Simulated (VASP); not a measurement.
**RbCl in VASP: relaxing the cell with several functionals**

Aim: the equilibrium cell of RbCl in the rocksalt structure with PBE, PBEsol and LDA. The results are then set beside those of the unnamed code from the same starts.

Code: VASP 6.6.1. PAW datasets, plane waves, zero pressure. Computed at 0 K without zero-point motion; spin polarisation is off.

**What was measured.**

A printed reference work, data compilation reports, for a bulk crystal of RbCl at 300.15 K: lattice constant a 6.581 Å.

The runs below are set against these values where they give the same quantity.

## 1. The structure to begin with

It is cubic, Fm-3m (No. 225); conventional cell a = 6.440 Å, 33.39 Å³ an atom. Near Rb stand 6 Cl at 3.22 Å; near Cl stand 6 Rb at 3.22 Å.

As a file:

```
CELL_PARAMETERS angstrom
0.00000 3.22006 3.22006
3.22006 0.00000 3.22006
3.22006 3.22006 0.00000
ATOMIC_POSITIONS crystal
Rb 0.00000 0.00000 0.00000
Cl 0.50000 0.50000 0.50000
```

## 2. Relaxing with PBE

INCAR reads:

```
ENCUT = 600.000000
SIGMA = 0.020000
EDIFF = 1.00e-07
EDIFFG = -5.00e-03
GGA = PE
PREC = Accurate
IBRION = 2
ISIF = 3
ISMEAR = -1
NBANDS = 15
NELM = 120
NSW = 40
LASPH = .TRUE.
LCHARG = .FALSE.
LWAVE = .FALSE.
LREAL = .FALSE.
```

KPOINTS reads:

```
KPOINTS created by Atomic Simulation Environment
0
Gamma
6 6 6
0 0 0
```

POSCAR reads:

```
Rb Cl
 1.0000000000000000
     0.0000000000000000    3.2200579999999999    3.2200579999999999
     3.2200579999999999    0.0000000000000000    3.2200579999999999
     3.2200579999999999    3.2200579999999999    0.0000000000000000
 Rb  Cl
   1   1
Cartesian
  0.0000000000000000  0.0000000000000000  0.0000000000000000
  3.2200579999999999  3.2200579999999999  3.2200579999999999
```

Potentials: the recommended PBE PAW datasets, 16 valence electrons in the neutral cell.

Started as:

```bash
$ mpirun -np 1 vasp_std
```

The first run moved the cell so far that it was started again from its end, on a fresh basis. The second run's POSCAR:

```
Rb Cl
 1.0000000000000000
     0.0000000000000000    3.3519273921136938    3.3519273921136938
     3.3519273921136938    0.0000000000000000    3.3519273921136938
     3.3519273921136938    3.3519273921136938    0.0000000000000000
 Rb  Cl
   1   1
Cartesian
  0.0000000000000000  0.0000000000000000  0.0000000000000000
  3.3519273921136938  3.3519273921136938  3.3519273921136938
```

The files below are the second run's.

Printed to the terminal (iteration lines stand in OSZICAR):

```text
POSCAR found type information on POSCAR RbCl
 POSCAR found :  2 types and       2 ions
 LDA part: xc-table for (Slater+PW92), standard interpolation
 POSCAR, INCAR and KPOINTS ok, starting setup
 FFT: planning ... GRIDC
 FFT: planning ... GRID_SOFT
 FFT: planning ... GRID
 WAVECAR not read
 WARNING: random wavefunctions but no delay for mixing, default for NELMDL
 entering main loop
 curvature:   0.00 expect dE= 0.000E+00 dE for cont linesearch  0.000E+00
 search vector abs. value=  0.106E-05
 reached required accuracy - stopping structural energy minimisation
```

OSZICAR:

```text
N       E                     dE             d eps       ncg     rms          rms(c)
DAV:   1     0.876645136249E+02    0.87665E+02   -0.75028E+03   480   0.104E+03
DAV:   2    -0.302360778464E+00   -0.87967E+02   -0.81008E+02   654   0.173E+02
DAV:   3    -0.686197356350E+01   -0.65596E+01   -0.65249E+01   634   0.488E+01
DAV:   4    -0.705648289599E+01   -0.19451E+00   -0.19446E+00   741   0.794E+00
DAV:   5    -0.705765769394E+01   -0.11748E-02   -0.11748E-02   662   0.637E-01    0.297E+00
DAV:   6    -0.668444653579E+01    0.37321E+00   -0.51855E-01   571   0.344E+00    0.224E+00
DAV:   7    -0.665971834382E+01    0.24728E-01   -0.12182E-01   655   0.182E+00    0.138E+00
DAV:   8    -0.667427928081E+01   -0.14561E-01   -0.18295E-02   587   0.838E-01    0.187E-01
DAV:   9    -0.667542757309E+01   -0.11483E-02   -0.16414E-03   613   0.214E-01    0.104E-01
DAV:  10    -0.667607719088E+01   -0.64962E-03   -0.56054E-04   501   0.151E-01    0.159E-02
DAV:  11    -0.667609574095E+01   -0.18550E-04   -0.30580E-05   620   0.359E-02    0.141E-02
DAV:  12    -0.667610158175E+01   -0.58408E-05   -0.14468E-05   501   0.217E-02    0.456E-03
DAV:  13    -0.667610152941E+01    0.52347E-07   -0.29780E-07   669   0.354E-03
   1 F= -.66761015E+01 E0= -.66761015E+01  d E =-.667610E+01
```

From OUTCAR:

```text
k-points           NKPTS =     16   k-points in BZ     NKDIM =     16   number of bands    NBANDS=     15

   NELECT =      16.0000    total number of electrons

   dimension x,y,z NGX =    40 NGY =   40 NGZ =   40
   dimension x,y,z NGXF=    80 NGYF=   80 NGZF=   80

  energy-cutoff  :      600.00
  volume of cell :       75.32
      direct lattice vectors                 reciprocal lattice vectors
     0.000000000  3.351927392  3.351927392    -0.149167909  0.149167909  0.149167909
     3.351927392  0.000000000  3.351927392     0.149167909 -0.149167909  0.149167909
     3.351927392  3.351927392  0.000000000     0.149167909  0.149167909 -0.149167909

 k-points in reciprocal lattice and weights: KPOINTS created by Atomic Simulation Env
   0.00000000  0.00000000  0.00000000       0.005
   0.16666667  0.00000000  0.00000000       0.037
   0.33333333  0.00000000  0.00000000       0.037
   0.50000000  0.00000000  0.00000000       0.019
   0.16666667  0.16666667  0.00000000       0.028
   0.33333333  0.16666667  0.00000000       0.111
   0.50000000  0.16666667  0.00000000       0.111
  -0.33333333  0.16666667  0.00000000       0.111
[... 8 more k-points ...]

 E-fermi :  -1.6223

 k-point     1 :       0.0000    0.0000    0.0000
  band No.  band energies     occupation
      1     -26.1339      2.00000
      2     -14.0265      2.00000
      3     -10.1827      2.00000
      4     -10.1827      2.00000
      5     -10.1827      2.00000
      6      -2.0763      2.00000
      7      -2.0763      2.00000
      8      -2.0763      2.00000
      9       2.7493      0.00000
     10       5.8751      0.00000
     11       5.8751      0.00000
     12       5.8751      0.00000
     13       6.8233      0.00000
     14       6.8233      0.00000
     15       9.8514      0.00000

 k-point     2 :       0.1667    0.0000    0.0000
  band No.  band energies     occupation
      1     -26.1309      2.00000
      2     -14.0382      2.00000
      3     -10.1856      2.00000
      4     -10.1856      2.00000
      5     -10.1789      2.00000
      6      -2.3080      2.00000
      7      -2.1534      2.00000
      8      -2.1534      2.00000
      9       3.3356      0.00000
     10       5.6967      0.00000
     11       6.2006      0.00000
     12       6.2006      0.00000
     13       7.1937      0.00000
     14       7.1937      0.00000
     15      10.8562      0.00000

 k-point     3 :       0.3333    0.0000    0.0000
  band No.  band energies     occupation
      1     -26.1250      2.00000
      2     -14.0615      2.00000
      3     -10.1912      2.00000
      4     -10.1912      2.00000
      5     -10.1716      2.00000
      6      -2.6930      2.00000
      7      -2.2999      2.00000
      8      -2.2999      2.00000
      9       4.6280      0.00000
     10       5.6395      0.00000
     11       7.0925      0.00000
     12       7.0925      0.00000
     13       8.1386      0.00000
     14       8.1386      0.00000
     15      10.3952      0.00000

 k-point     4 :       0.5000    0.0000    0.0000
  band No.  band energies     occupation
      1     -26.1220      2.00000
      2     -14.0730      2.00000
      3     -10.1940      2.00000
      4     -10.1940      2.00000
      5     -10.1681      2.00000
      6      -2.8594      2.00000
      7      -2.3698      2.00000
      8      -2.3698      2.00000
      9       5.4844      0.00000
     10       5.6913      0.00000
     11       7.8711      0.00000
     12       7.8711      0.00000
     13       9.0864      0.00000
     14       9.0864      0.00000
     15       9.5265      0.00000

[... the tables of k-points 5 to 16 left out ...]

  Total       -0.0038190     -0.0038190     -0.0038190      0.0000000     -0.0000000      0.0000000
  in kB       -0.0812364     -0.0812364     -0.0812364      0.0000000     -0.0000000      0.0000000
  external PRESSURE =      -0.0812364 kB  Pullay stress =       0.0000000 kB

 POSITION                                       TOTAL-FORCE (eV/Angst)
 -----------------------------------------------------------------------------------
      0.00000      0.00000      0.00000         0.000000      0.000000     -0.000000
      3.35193      3.35193      3.35193        -0.000000      0.000000      0.000000
 -----------------------------------------------------------------------------------
    total drift:                                0.000000     -0.000000      0.000000

  FREE ENERGIE OF THE ION-ELECTRON SYSTEM (eV)
  ---------------------------------------------------
  free  energy   TOTEN  =        -6.6761015294 eV

  energy  without entropy=       -6.6761015294  energy(sigma->0) =       -6.67610153
```

CONTCAR

```
Rb Cl
   1.00000000000000
     0.0000000000000000    3.3519273921136938    3.3519273921136938
     3.3519273921136938    0.0000000000000000    3.3519273921136938
     3.3519273921136938    3.3519273921136938    0.0000000000000000
  Rb              Cl
     1     1
Direct
     0.0000000000000000    0.0000000000000000    0.0000000000000000
     0.5000000000000000    0.5000000000000000    0.5000000000000000

  0.00000000E+00  0.00000000E+00  0.00000000E+00
  0.00000000E+00  0.00000000E+00  0.00000000E+00
```

Hardware: 1 MPI rank of Intel Xeon Platinum 8488C, shared host.

```
                       before   after    change
                a (Å)   6.440   6.704   +4.10 %
     volume (Å³/atom)  33.388  37.660  +12.80 %
shortest distance (Å)   3.220   3.352   +4.10 %
          space group   Fm-3m   Fm-3m      same
```

## 3. PBEsol: cell and atoms

This run has another start. The cell comes from an earlier relaxation with PBE in another program.

Edit INCAR of step 2 so:

```diff
@@ -4,3 +4,3 @@
 EDIFFG = -5.00e-03
-GGA = PE
+GGA = PS
 PREC = Accurate
```

KPOINTS is that of step 2.

POSCAR reads:

```
Rb Cl
 1.0000000000000000
     0.0000000000000000    3.3481350697271832    3.3481350697271832
     3.3481350697271832    0.0000000000000000    3.3481350697271832
     3.3481350697271832    3.3481350697271832    0.0000000000000000
 Rb  Cl
   1   1
Cartesian
  0.0000000000000000  0.0000000000000000 -0.0000000000000000
  3.3481350697271832  3.3481350697271832  3.3481350697271832
```

Started as:

```bash
$ mpirun -np 1 vasp_std
```

The first run moved the cell so far that it was started again from its end, on a fresh basis. The second run's POSCAR:

```
Rb Cl
 1.0000000000000000
     0.0000000000000000    3.2745654526583770    3.2745654526583770
     3.2745654526583770   -0.0000000000000000    3.2745654526583770
     3.2745654526583770    3.2745654526583770   -0.0000000000000000
 Rb  Cl
   1   1
Cartesian
  0.0000000000000000  0.0000000000000000  0.0000000000000000
  3.2745654526583770  3.2745654526583770  3.2745654526583770
```

The files below are the second run's.

Standard output, without the iteration lines:

```text
POSCAR found type information on POSCAR RbCl
 POSCAR found :  2 types and       2 ions
 -----------------------------------------------------------------------------
|                                                                             |
|                                                                             |
|     You enforced a specific xc type in the INCAR file but a different       |
|     I HOPE YOU KNOW WHAT YOU ARE DOING!                                     |
|                                                                             |
 -----------------------------------------------------------------------------

 LDA part: xc-table for (Slater+PW92), standard interpolation
 POSCAR, INCAR and KPOINTS ok, starting setup
 FFT: planning ... GRIDC
 FFT: planning ... GRID_SOFT
 FFT: planning ... GRID
 WAVECAR not read
 WARNING: random wavefunctions but no delay for mixing, default for NELMDL
 entering main loop
 curvature:   0.00 expect dE= 0.000E+00 dE for cont linesearch  0.000E+00
 search vector abs. value=  0.141E-06
 reached required accuracy - stopping structural energy minimisation
```

OSZICAR:

```text
N       E                     dE             d eps       ncg     rms          rms(c)
DAV:   1     0.907052263734E+02    0.90705E+02   -0.75497E+03   480   0.105E+03
DAV:   2    -0.649302822905E+00   -0.91355E+02   -0.83221E+02   672   0.175E+02
DAV:   3    -0.700612069581E+01   -0.63568E+01   -0.63257E+01   599   0.498E+01
DAV:   4    -0.719941487457E+01   -0.19329E+00   -0.19326E+00   747   0.794E+00
DAV:   5    -0.720043139254E+01   -0.10165E-02   -0.10165E-02   627   0.638E-01    0.306E+00
DAV:   6    -0.690022226635E+01    0.30021E+00   -0.41123E-01   585   0.324E+00    0.228E+00
DAV:   7    -0.688135756323E+01    0.18865E-01   -0.94135E-02   655   0.169E+00    0.133E+00
DAV:   8    -0.689305087613E+01   -0.11693E-01   -0.14873E-02   586   0.754E-01    0.161E-01
DAV:   9    -0.689402453816E+01   -0.97366E-03   -0.12665E-03   620   0.188E-01    0.862E-02
DAV:  10    -0.689458007408E+01   -0.55554E-03   -0.50983E-04   530   0.133E-01    0.147E-02
DAV:  11    -0.689460253491E+01   -0.22461E-04   -0.29152E-05   592   0.336E-02    0.128E-02
DAV:  12    -0.689460921557E+01   -0.66807E-05   -0.19250E-05   508   0.232E-02    0.366E-03
DAV:  13    -0.689460919693E+01    0.18644E-07   -0.37013E-07   655   0.413E-03
   1 F= -.68946092E+01 E0= -.68946092E+01  d E =-.689461E+01
```

From OUTCAR:

```text
k-points           NKPTS =     16   k-points in BZ     NKDIM =     16   number of bands    NBANDS=     15

   NELECT =      16.0000    total number of electrons

   dimension x,y,z NGX =    40 NGY =   40 NGZ =   40
   dimension x,y,z NGXF=    80 NGYF=   80 NGZF=   80

  energy-cutoff  :      600.00
  volume of cell :       70.22
      direct lattice vectors                 reciprocal lattice vectors
     0.000000000  3.274565453  3.274565453    -0.152692016  0.152692016  0.152692016
     3.274565453  0.000000000  3.274565453     0.152692016 -0.152692016  0.152692016
     3.274565453  3.274565453  0.000000000     0.152692016  0.152692016 -0.152692016

 k-points in reciprocal lattice and weights: KPOINTS created by Atomic Simulation Env
   0.00000000  0.00000000  0.00000000       0.005
   0.16666667  0.00000000  0.00000000       0.037
   0.33333333  0.00000000  0.00000000       0.037
   0.50000000  0.00000000  0.00000000       0.019
   0.16666667  0.16666667  0.00000000       0.028
   0.33333333  0.16666667  0.00000000       0.111
   0.50000000  0.16666667  0.00000000       0.111
  -0.33333333  0.16666667  0.00000000       0.111
[... 8 more k-points ...]

 E-fermi :  -1.4228

 k-point     1 :       0.0000    0.0000    0.0000
  band No.  band energies     occupation
      1     -25.7384      2.00000
      2     -13.8782      2.00000
      3      -9.7983      2.00000
      4      -9.7983      2.00000
      5      -9.7983      2.00000
      6      -1.8962      2.00000
      7      -1.8962      2.00000
      8      -1.8962      2.00000
      9       2.9896      0.00000
     10       6.0164      0.00000
     11       6.0164      0.00000
     12       6.0164      0.00000
     13       7.0070      0.00000
     14       7.0070      0.00000
     15      10.0583      0.00000

 k-point     2 :       0.1667    0.0000    0.0000
  band No.  band energies     occupation
      1     -25.7340      2.00000
      2     -13.8956      2.00000
      3      -9.8016      2.00000
      4      -9.8016      2.00000
      5      -9.7905      2.00000
      6      -2.1696      2.00000
      7      -1.9921      2.00000
      8      -1.9921      2.00000
      9       3.6277      0.00000
     10       5.8339      0.00000
     11       6.3690      0.00000
     12       6.3690      0.00000
     13       7.4277      0.00000
     14       7.4277      0.00000
     15      11.1513      0.00000

 k-point     3 :       0.3333    0.0000    0.0000
  band No.  band energies     occupation
      1     -25.7252      2.00000
      2     -13.9300      2.00000
      3      -9.8080      2.00000
      4      -9.8080      2.00000
      5      -9.7753      2.00000
      6      -2.6171      2.00000
      7      -2.1726      2.00000
      8      -2.1726      2.00000
      9       4.9807      0.00000
     10       5.8305      0.00000
     11       7.3444      0.00000
     12       7.3444      0.00000
     13       8.4895      0.00000
     14       8.4895      0.00000
     15      10.9846      0.00000

 k-point     4 :       0.5000    0.0000    0.0000
  band No.  band energies     occupation
      1     -25.7208      2.00000
      2     -13.9470      2.00000
      3      -9.8111      2.00000
      4      -9.8111      2.00000
      5      -9.7680      2.00000
      6      -2.8090      2.00000
      7      -2.2579      2.00000
      8      -2.2579      2.00000
      9       5.7488      0.00000
     10       6.0217      0.00000
     11       8.2446      0.00000
     12       8.2446      0.00000
     13       9.4146      0.00000
     14       9.4146      0.00000
     15      10.1848      0.00000

[... the tables of k-points 5 to 16 left out ...]

  Total       -0.0013942     -0.0013942     -0.0013942      0.0000000      0.0000000      0.0000000
  in kB       -0.0318077     -0.0318077     -0.0318077      0.0000000      0.0000000      0.0000000
  external PRESSURE =      -0.0318077 kB  Pullay stress =       0.0000000 kB

 POSITION                                       TOTAL-FORCE (eV/Angst)
 -----------------------------------------------------------------------------------
      0.00000      0.00000      0.00000        -0.000000      0.000000     -0.000000
      3.27457      3.27457      3.27457         0.000000     -0.000000      0.000000
 -----------------------------------------------------------------------------------
    total drift:                                0.000000     -0.000000      0.000000

  FREE ENERGIE OF THE ION-ELECTRON SYSTEM (eV)
  ---------------------------------------------------
  free  energy   TOTEN  =        -6.8946091969 eV

  energy  without entropy=       -6.8946091969  energy(sigma->0) =       -6.89460920
```

CONTCAR

```
Rb Cl
   1.00000000000000
     0.0000000000000000    3.2745654526583770    3.2745654526583770
     3.2745654526583770    0.0000000000000000    3.2745654526583770
     3.2745654526583770    3.2745654526583770    0.0000000000000000
  Rb              Cl
     1     1
Direct
     0.0000000000000000    0.0000000000000000    0.0000000000000000
     0.5000000000000000    0.5000000000000000    0.5000000000000000

  0.00000000E+00  0.00000000E+00  0.00000000E+00
  0.00000000E+00  0.00000000E+00  0.00000000E+00
```

Hardware: 1 MPI rank of Intel Xeon Platinum 8488C, shared host.

|  | before | after | change |
| --- | --- | --- | --- |
| a (Å) | 6.696 | 6.549 | -2.20 % |
| volume (Å³/atom) | 37.533 | 35.112 | -6.45 % |
| shortest distance (Å) | 3.348 | 3.275 | -2.20 % |
| space group | Fm-3m | Fm-3m | same |

(Continued in part 2 of 2.)

Wall-clock times with 2 atoms in the input: LDA relaxation, 17 s; PBEsol relaxation, 30 s; PBE relaxation, 32 s. They ran on one MPI rank of Intel Xeon Platinum 8488C. The times give a sense of scale, and aren't a controlled comparison. The machines were shared with other jobs, which can slow a run.
